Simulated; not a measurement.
# Au(110) / 3 layers Ag(110) / Au(110): resistance against film thickness

Wanted: interface resistance and thickness dependence for Au(110) / 3 layers Ag(110) / Au(110).

Calculated with an electronic-structure code; plane-wave DFT, LDA, PAW files; ballistic transport by layer matching (Landauer), zero bias.

## 1. The starting structure

The cell holds 15 atoms: 12 Au and 3 Ag. Its edges and angles: a = 2.884 Å, b = 4.078 Å, c = 21.797 Å, α = 84.6°, β = 86.2°, γ = 90.0°. It derives from Au and Ag. Regions: lead, 12 atoms (12 Au); films, 3 atoms (3 Ag). The structure is stacked along c, and the current runs across the ab planes.

## 2. With 3 layers

The film is laid into the lead at the lead's in-plane lattice, and the cell closes on the lead's own image. The mesh across the current, 26×18, is finer than the density's, because channels open and close sharply across the zone. Energies from -1 to 1 eV in steps of 0.036 eV cover the slope of the Fermi function at 300 K, so the program can form a conductance.

Input file input.yaml:

```yaml
crystal:
  lattice:
    - [2.8837582304, 0.0, 0.0]
    - [0.0, 4.07825, 0.0]
    - [1.4418791152, 2.039125, 21.6535328175]
  atoms:
    - { symbol: Au, position: [0.9833528422, 0.9833528422, 0.0332943157] }
    - { symbol: Au, position: [0.4500585265, 0.4500585265, 0.0998829471] }
    - { symbol: Au, position: [0.9167642108, 0.9167642108, 0.1664715785] }
    - { symbol: Au, position: [0.3834698951, 0.3834698951, 0.2330602099] }
    - { symbol: Au, position: [0.8501755794, 0.8501755794, 0.2996488413] }
    - { symbol: Au, position: [0.3168812637, 0.3168812637, 0.3662374727] }
    - { symbol: Ag, position: [0.7834894039, 0.7834894039, 0.4330211922] }
    - { symbol: Ag, position: [0.25, 0.25, 0.5] }
    - { symbol: Ag, position: [0.7165105961, 0.7165105961, 0.5669788078] }
    - { symbol: Au, position: [0.1831187363, 0.1831187363, 0.6337625273] }
    - { symbol: Au, position: [0.6498244206, 0.6498244206, 0.7003511587] }
    - { symbol: Au, position: [0.1165301049, 0.1165301049, 0.7669397901] }
    - { symbol: Au, position: [0.5832357892, 0.5832357892, 0.8335284215] }
    - { symbol: Au, position: [0.0499414735, 0.0499414735, 0.9001170529] }
    - { symbol: Au, position: [0.5166471578, 0.5166471578, 0.9667056843] }
kpoints:
  mp_grid: { grid: [13, 9, 2] }
hamiltonian:
  xc: lda
scf:
  occupations: { method: fermi_dirac, width: 0.1 }
output:
  transmission: { leads: [[0, 1]], kmesh: [26, 18], e_range: [-1.0, 1.0], de: 0.036 }
  write_potential: true
  write_density: true
  volumetric_format: npy
  elf: true
```

Launch:

```
$ dft run input.yaml --threads 4 --pin off --max-ram 8192MiB --backend cpu --events-out ev --progress --plain --runs-dir out
```

Numbers of over 12 decimals in the logs are rounded to 6 here.

Output:

```text
Warning: crystal.symmetry: narrowed to the stabiliser of the k-point mesh — unitary ops 8 → 2; excluded 6 operations that carry a point of the 13×9×2 mesh (shift [0, 0, 0]) off the mesh (the run samples exactly the mesh kpoints.mp_grid names, as under crystal.symmetry.detect: false, and its converged state has the mesh's symmetry, not the crystal's; ε∞, the Born charges and the force constants of a linear response (`dielectric:` by the response, `phonons.method: dfpt`) are averaged over those of the crystal's operations that the state keeps within a tolerance, where `mesh_tensors`, `unaveraged_element` or `gamma_mean_max_change_ev_ang2` stands beside them; [rest of the remark cut]
Engine: dft, aarch64-unknown-linux-gnu
Pseudopotentials: kind: paw
Pseudopotential: Au, paw, valence charge 19, recommended cutoff 420 eV (normal), Au.paw
Pseudopotential: Ag, paw, valence charge 19, recommended cutoff 420 eV (normal), Ag.paw
Functional definition: SPW92
  exchange = slater_x
  correlation = pw_c
Crystal: 15 atoms, lattice volume = 254.660 Å³
Basis set: ecut = 420 eV, 4963 PW (Γ)
Bands: 171, of which v1, the nominal top of the filled ones, is band 143 counted from 1 (142 counted from 0)
Symmetry: 2 space group operations
k-points: 118 of 234
Non-local potential: Au, projectors of the file, l = 0: 3, l = 1: 2, l = 2: 2, l = 3: 1
Non-local potential: Ag, projectors of the file, l = 0: 3, l = 1: 2, l = 2: 2, l = 3: 1
PAW form: soft (Blöchl's): semilocal exchange-correlation on the pseudo side does not see the compensation charge
PAW frozen core: Au, regenerated for the run's functional, and the local potential with it (the file was generated under x = pbe(κ = 0.804, μ = 0.219515), c = pbe(β = 0.066725))
PAW frozen core: Ag, regenerated for the run's functional, and the local potential with it (the file was generated under x = pbe(κ = 0.804, μ = 0.219515), c = pbe(β = 0.066725))
PAW one-centre angular grid: Au, 590 points (default); XC on 64 Gauss nodes
PAW one-centre angular grid: Ag, 590 points (default); XC on 64 Gauss nodes
Initial density: superposition of atomic densities (neutral atoms: chi_scale 0, normalization atom), corrected by the library's trained network
Initial wavefunctions: pseudopotential atomic-orbital guess
Functional: x = slater, c = lda
SCF iter   1: F=—  HF=-176754.108021 eV  |F-HF|=—  |Δ(HF+E_count)|=         —  Δρ=9.71e-3  dr2=7.60e-1  ethr=1.77e-3  ⟨swp⟩=4.8  Hψ=61101  notcnv=0  defer=1032
preconditioner: auto → Kerker (q_TF=auto, 2.780 Å⁻¹)  [metal: Δε(μ)=0.021 eV  Ē_g=10.569 eV  σ=0.100 eV  W_gap=0.05  n_scr=94 (ndim 8)  ℏωp=29.9 eV  f_vac=0.000  D(μ)=3.93/eV (n_scr^D=18)]
SCF iter   2: F=—  HF=-176754.062587 eV  |F-HF|=—  |Δ(HF+E_count)|=   4.54e-2  Δρ=4.30e-3  dr2=4.22e-1  ethr=2.67e-4  ⟨swp⟩=1.0  Hψ=23253  notcnv=0  defer=1314
SCF iter   3: F=—  HF=-176754.046528 eV  |F-HF|=—  |Δ(HF+E_count)|=   1.61e-2  Δρ=1.04e-3  dr2=1.43e-1  ethr=1.48e-4  ⟨swp⟩=1.0  Hψ=18237  notcnv=0  defer=1314
SCF iter   4: F=—  HF=-176754.042850 eV  |F-HF|=—  |Δ(HF+E_count)|=   3.68e-3  Δρ=8.82e-4  dr2=3.22e-2  ethr=5.03e-5  ⟨swp⟩=1.0  Hψ=18237  notcnv=0  defer=1314
SCF iter   5: F=—  HF=-176754.041506 eV  |F-HF|=—  |Δ(HF+E_count)|=   1.34e-3  Δρ=4.04e-4  dr2=1.85e-3  ethr=1.13e-5  ⟨swp⟩=1.0  Hψ=18237  notcnv=0  defer=1314
SCF iter   6: F=—  HF=-176754.041481 eV  |F-HF|=—  |Δ(HF+E_count)|=   2.48e-5  Δρ=8.63e-5  dr2=4.96e-5  ethr=6.50e-7  ⟨swp⟩=1.0  Hψ=18242  notcnv=0  defer=1314
SCF iter   7: F=—  HF=-176754.041492 eV  |F-HF|=—  |Δ(HF+E_count)|=   1.07e-5  Δρ=3.25e-5  dr2=6.34e-6  ethr=1.74e-8  ⟨swp⟩=2.3  Hψ=28428  notcnv=0  defer=1400
SCF iter   8: F=—  HF=-176754.041491 eV  |F-HF|=—  |Δ(HF+E_count)|=   6.81e-7  Δρ=1.30e-5  dr2=2.56e-6  ethr=2.23e-9  ⟨swp⟩=2.1  Hψ=28873  notcnv=0  defer=1400
SCF iter   9: F=—  HF=-176754.041491 eV  |F-HF|=—  |Δ(HF+E_count)|=   2.89e-7  Δρ=4.04e-6  dr2=5.94e-7  ethr=8.99e-10  ⟨swp⟩=1.8  Hψ=20183  notcnv=0  defer=1400
SCF iter  10: F=-176754.041491 eV  HF=-176754.041491 eV  |F-HF|=3.66e-8  |Δ(HF+E_count)|=   4.07e-8  Δρ=1.94e-6  dr2=4.04e-8  ethr=3.51e-11  ⟨swp⟩=8.0  Hψ=72274  notcnv=0
SCF 1 converged in 10 iterations: F = -176754.041491 eV  dr2 = 4.04e-8
  greatest PAW one-centre occupation: 1.003 electrons in one spin orbital (limit 2), on the Au atom at site 9 (counted from 0), in its partial waves of l = 0
transmission: 877 of 8732 steps passed
transmission: 1749 of 8732 steps passed
[...]
transmission: 8732 of 8732 steps passed
SCF converged after 10 iterations
Free energy (F): -176754.041491 eV
Harris-Foulkes:  -176754.041491 eV  (|F-HF|=3.66e-8)
Internal energy: -176753.912515 eV  (E = F + TS)
E sigma→0 (E₀):  -176753.977003 eV
Entropy (-TS):   -0.128977 eV (-8.598 meV/atom)
Fermi energy:    19.708793 eV
--- Per-component energies (eV) ---
  E_band       = -3269.375573
  E_kinetic    = 8841.372356
  E_local      = -27028.969552  (includes V_loc(G=0)·N_el)
  E_nonlocal   = 1235.359079
  E_hartree    = 11665.221907
  E_xc         = -3271.936052
  E_vxc        = -4004.438775  (∫ρ·V_xc dr)
  E_paw        = -124391.351076  (= ΣΔE_a)
  E_vpaw       = -5643.164889  (= ΣTr[D̂ρ^β])
  E_aug_tail   = 0.016993  (compensation charges beyond the density's cutoff)
  E_ewald      = -43812.073203
  E_core_change = 8.447034  (= ΣΔE_core)
  E_smearing   = -0.128977  (= −TS)
  E_closure    = -0.000000  (closes the sum)
  Σ components = -176754.041491   (vs F -176754.041491, Δ=0.00e0)
--- Band table (eV; the first three rows and the last of 118) ---
  k-point 0: bands = [... 139 lower, 17.9703, 18.0320, 18.0545, 19.8355, 19.8620, 21.0154, 21.3017, 22.1446, ... 24 higher]
  k-point 1: bands = [... 139 lower, 17.9184, 18.0328, 18.8170, 18.8957, 20.7383, 20.9504, 20.9934, 21.9675, ... 24 higher]
  k-point 2: bands = [... 139 lower, 17.8925, 17.9308, 18.0539, 19.7364, 19.9759, 20.0903, 20.4414, 21.9618, ... 24 higher]
  k-point 117: bands = [... 139 lower, 19.5239, 19.8250, 20.0016, 20.1764, 20.3593, 20.6177, 20.8111, 21.0857, ... 24 higher]
--- Transmission ---
  basis      : 101 plane waves across, 37 finite elements along
  points     : 236, standing for a mesh of 26 x 18
  filling    : by the input's occupations and mesh, since the crystals that have channels conduct as metals do. If one of these is a semiconductor, that mesh has misplaced its level
  energies   : 56 from -1.000000 to 0.980000 eV about the Fermi level, 0.036000 eV apart; the leads are filled to 0.000000 eV, and channels, transmission and decay are at 0.008000 eV
  crystal 0  : Au1, at the sites [0, 1], period 1.4419 Å, over 17.30 Å; its Hamiltonian steps by up to 0.2 meV
    offset         : up to 0.0000 Å between an atom of the period and one for which it stands
    filled         : 14.9 meV over the level at which it is neutral
    channels       : 1.391026e0 a spin
    conductance    : 9.1750e14 S/m² at 300 K; may be off by some 0.0 % by where its bands' edges are placed, 4.9 % from the k-mesh, 0.0 % from the distance to neutral
    slowest decay  : 0.0311 /Å at (0.0769, 0.4444)
  junction   : crystal 0 to crystal 0, 0.70 to 20.91 Å
    transmission   : 1.252817e0 a spin
    conductance    : 8.2689e14 S/m² at 300 K (7.8558e14 on every other point, 8.2665e14 on every other energy)
    error estimate : 0.0 % from the energy spacing and 0.0 % from band edges of the leads and from resonances (wavevectors taken as independent; lower de), 5.1 % from the k-mesh, 0.0 % from the steps of its leads' Hamiltonians or their offsets (lay more layers), 0.0 % from the distance to neutral
    resistance     : 1.1944e-4 Ω µm² beyond half of each lead's own
```

Elapsed: 25 min, on 4 threads of Arm Neoverse N1, shared host; peak memory 3.4 GiB.

This step gave:

```yaml
free_energy: -176754.0415 eV
energy_at_zero_smearing: -176753.9770 eV
fermi_energy: 19.71 eV
cell_area: 11.76 Å²
step_of_the_lead_s_potential: 0.2 meV
ballistic_conductance_of_the_lead: 9.18e14 S/m²
estimated_errors_of_the_lead_s_conductance: 0, 4.9, 0 % (band edges, k-mesh, distance from neutral)
lead_conductance_per_cell: 1.393 G₀
conductance_of_the_junction: 8.27e14 S/m²
junction_conductance_per_cell: 1.255 G₀
estimated_errors_of_the_junction_s_conductance: 0, 0, 5.1, 0, 0 % (energy step, band edges, k-mesh, leads' steps, distance from neutral)
area_resistance_that_the_stack_adds_contact_term_taken_off_spin_by_spin: 0.1194 fΩ m²
```

Per spin. Transmission, zone mean against energy, zero at the Fermi level:

| energy (eV) | transmission, zone mean |
| --- | --- |
| -1.000 | 1.07 |
| -0.928 | 1.08 |
| -0.856 | 1.11 |
| -0.784 | 1.13 |
| -0.712 | 1.15 |
| -0.676 | 1.15 |
| -0.604 | 1.16 |
| -0.532 | 1.18 |
| -0.460 | 1.19 |
| -0.388 | 1.20 |
| -0.316 | 1.21 |
| -0.244 | 1.23 |
| -0.172 | 1.23 |
| -0.100 | 1.26 |
| -0.028 | 1.26 |
| 0.008 | 1.25 |
| 0.080 | 1.26 |
| 0.152 | 1.28 |
| 0.224 | 1.28 |
| 0.296 | 1.29 |
| 0.368 | 1.31 |
| 0.440 | 1.32 |
| 0.476 | 1.33 |
| 0.512 | 1.31 |
| 0.584 | 1.29 |
| 0.656 | 1.30 |
| 0.692 | 1.30 |
| 0.764 | 1.32 |
| 0.836 | 1.33 |
| 0.908 | 1.33 |
| 0.980 | 1.32 |

Per spin. The open channels, zone mean, lead by energy, zero at the Fermi level:

| energy (eV) | open channels, zone mean, lead |
| --- | --- |
| -1.000 | 1.19 |
| -0.964 | 1.19 |
| -0.892 | 1.21 |
| -0.856 | 1.24 |
| -0.784 | 1.25 |
| -0.748 | 1.25 |
| -0.676 | 1.27 |
| -0.640 | 1.28 |
| -0.568 | 1.31 |
| -0.532 | 1.31 |
| -0.460 | 1.32 |
| -0.424 | 1.32 |
| -0.352 | 1.34 |
| -0.316 | 1.36 |
| -0.244 | 1.36 |
| -0.208 | 1.36 |
| -0.136 | 1.38 |
| -0.100 | 1.40 |
| -0.028 | 1.40 |
| 0.008 | 1.39 |
| 0.080 | 1.39 |
| 0.116 | 1.40 |
| 0.188 | 1.43 |
| 0.224 | 1.43 |
| 0.296 | 1.45 |
| 0.332 | 1.45 |
| 0.404 | 1.47 |
| 0.440 | 1.47 |
| 0.512 | 1.46 |
| 0.548 | 1.44 |
| 0.620 | 1.45 |
| 0.656 | 1.46 |
| 0.728 | 1.48 |
| 0.764 | 1.48 |
| 0.836 | 1.49 |
| 0.872 | 1.51 |
| 0.944 | 1.50 |
| 0.980 | 1.50 |

Transmission over k1 and k2. At 0.0080 eV from the Fermi level.

Ten even steps from '_' (0.00) to '@' (1.98):
```
########%%%%%%%%%%%%@@__________@@%%%%%%%%%%%%######
%%%%====@@%%%%%%%%%%@@@@@@@@@@@@@@%%%%%%%%%%@@====%%
%%======++++%%%%%%%%%%@@@@@@@@@@%%%%%%%%%%++++======
%%====++++++++++%%%%%%%%%%%%%%%%%%%%%%++++++++++====
@@==++++++++++++++++%%%%%%%%%%%%%%++++++++++++++++==
@@==++++++++++++++++++##########++++++++++++++++++==
@@++++++++++++++++++++++++++++++++++++++++++++++++++
@@++++++++++++++++++++++++++++++++++++++++++++++++++
@@++++++++++++++++++++++++++++++++++++++++++++++++++
@@++++++++++++++++++++++++++++++++++++++++++++++++++
@@++++++++++++++++++++++++++++++++++++++++++++++++++
@@==++++++++++++++++++##########++++++++++++++++++==
@@==++++++++++++++++%%%%%%%%%%%%%%++++++++++++++++==
%%====++++++++++%%%%%%%%%%%%%%%%%%%%%%++++++++++====
%%======++++%%%%%%%%%%@@@@@@@@@@%%%%%%%%%%++++======
%%%%====@@%%%%%%%%%%@@@@@@@@@@@@@@%%%%%%%%%%@@====%%
########%%%%%%%%%%%%@@__________@@%%%%%%%%%%%%######
##########%%%%%%%%%%@@__________@@%%%%%%%%%%########
```
Columns: k1 (b1) from -0.5 to 0.462; rows upwards: k2 (b2) from -0.5 to 0.444.

Open channels over k1 and k2. At 0.0080 eV from the Fermi level.

Ten even steps from '_' (0.00) to '@' (2.00):
```
@@@@@@@@@@@@@@@@@@@@@@__________@@@@@@@@@@@@@@@@@@@@
@@@@++++@@@@@@@@@@@@@@@@@@@@@@@@@@@@@@@@@@@@@@++++@@
@@++++++++++@@@@@@@@@@@@@@@@@@@@@@@@@@@@@@++++++++++
@@++++++++++++++@@@@@@@@@@@@@@@@@@@@@@++++++++++++++
@@++++++++++++++++++@@@@@@@@@@@@@@++++++++++++++++++
@@++++++++++++++++++++@@@@@@@@@@++++++++++++++++++++
@@++++++++++++++++++++++++@@++++++++++++++++++++++++
@@++++++++++++++++++++++++++++++++++++++++++++++++++
@@++++++++++++++++++++++++++++++++++++++++++++++++++
@@++++++++++++++++++++++++++++++++++++++++++++++++++
@@++++++++++++++++++++++++@@++++++++++++++++++++++++
@@++++++++++++++++++++@@@@@@@@@@++++++++++++++++++++
@@++++++++++++++++++@@@@@@@@@@@@@@++++++++++++++++++
@@++++++++++++++@@@@@@@@@@@@@@@@@@@@@@++++++++++++++
@@++++++++++@@@@@@@@@@@@@@@@@@@@@@@@@@@@@@++++++++++
@@@@++++@@@@@@@@@@@@@@@@@@@@@@@@@@@@@@@@@@@@@@++++@@
@@@@@@@@@@@@@@@@@@@@@@__________@@@@@@@@@@@@@@@@@@@@
@@@@@@@@@@@@@@@@@@@@@@__________@@@@@@@@@@@@@@@@@@@@
```
Columns: k1 (b1) from -0.5 to 0.462; rows upwards: k2 (b2) from -0.5 to 0.444.

Valence density in the cb plane at fractional x = 0.183, with atoms of Ag and Au within 0.2 Å of it. It is the smooth field of the valence electrons, not physical close to the nuclei.

Values in e/Å³, 6 rows by 16 columns, each cell a mean:
```
 3  0  1  2  0  1  1  0  0  0  0  0  0  0  0  1
 0  0  0  1  0  0  0  0  0  0  0  0  0  0  0  0
 0  1  0  0  1  0  0  1  0  0  0  0  0  0  0  0
 0  2  1  0  4  1  1  6  1  1  5  0  1  2  0  0
 0  0  0  0  2  1  1  5  1  2 12  1  3  9  1  3
 3  0  1  1  0  0  0  1  0  0  2  0  2  6  1  3
```
Columns run along c (16.0 Å, from fractional 0.03 to 0.77 of the cell), rows up along b (4.1 Å). Atoms in or near the plane, at fractional coordinates: Ag at (0.50, 0.25), Au at (0.63, 0.18).

Electrostatic potential energy in the cb plane at fractional x = 0.183, with atoms of Ag and Au within 0.2 Å of it. With pseudopotentials it is smooth inside the atoms' cores, unlike the true potential.

Ten even steps from '0' (-28 eV) to '9' (23 eV), each cell a mean:
```
01599974247999877899999999999999999877899985
35799985458999876799999989999999999999999999
88999998778999987899999989999999999999999999
99988899999999999999999999999999999999999999
99865689998767899998789999999999999999999999
99853379997312699974247999876799999889999999
99863479996201489850004899643469997535899998
99987789997312589840003898520148984000489973
78999999999756899972014898520148982000179840
34899998889999999987558999743358984000179830
01699985568999988999999999987789997311589850
```
Columns run along c (16.0 Å, from fractional 0.03 to 0.77 of the cell; values clipped at the 3rd and 97th percentile), rows up along b (4.1 Å). Atoms in or near the plane, at fractional coordinates: Ag at (0.50, 0.25), Au at (0.63, 0.18).

ELF in the cb plane at fractional x = 0.183, with atoms of Ag and Au within 0.2 Å of it. It is the smooth field of the valence electrons, not physical close to the nuclei.

Values, 6 rows by 16 columns, each cell a mean:
```
0.45 0.21 0.35 0.39 0.18 0.29 0.27 0.16 0.17 0.17 0.17 0.17 0.21 0.26 0.20 0.26
0.25 0.21 0.24 0.26 0.19 0.25 0.25 0.16 0.17 0.17 0.16 0.16 0.15 0.14 0.20 0.18
0.19 0.36 0.26 0.22 0.36 0.24 0.22 0.31 0.21 0.18 0.19 0.17 0.18 0.18 0.20 0.18
0.20 0.40 0.30 0.25 0.52 0.32 0.31 0.55 0.31 0.26 0.48 0.21 0.31 0.39 0.21 0.24
0.26 0.24 0.22 0.22 0.38 0.27 0.28 0.54 0.32 0.32 0.68 0.27 0.43 0.63 0.28 0.42
0.45 0.21 0.29 0.29 0.20 0.22 0.22 0.29 0.23 0.21 0.38 0.21 0.36 0.55 0.26 0.44
```
Columns run along c (16.0 Å, from fractional 0.03 to 0.77 of the cell), rows up along b (4.1 Å). Atoms in or near the plane, at fractional coordinates: Ag at (0.50, 0.25), Au at (0.63, 0.18).

The lead's potential steps by 0.2 meV from period to period, small in itself. The program estimates the junction's conductance to 5.1 % from the k-mesh, 0 % from the leads' distance from neutral and 0 % from their steps.

By hand: 1/G − 1/G_lead = 1/0.8269 − 1/0.9175 = 0.119 fΩ m² with G in 10¹⁵ S/m².

(Continued in part 2 of 2.)

[Logs are printed without paths, hosts, clocks, repeated set-up lines and the standing remarks that a program may print on its own settings, such as how far it seeks lower states.]

[Hosts, paths, dates, database ids (printed as entryN), source tags and the programs' standing remarks are cut or masked in the printed files.]
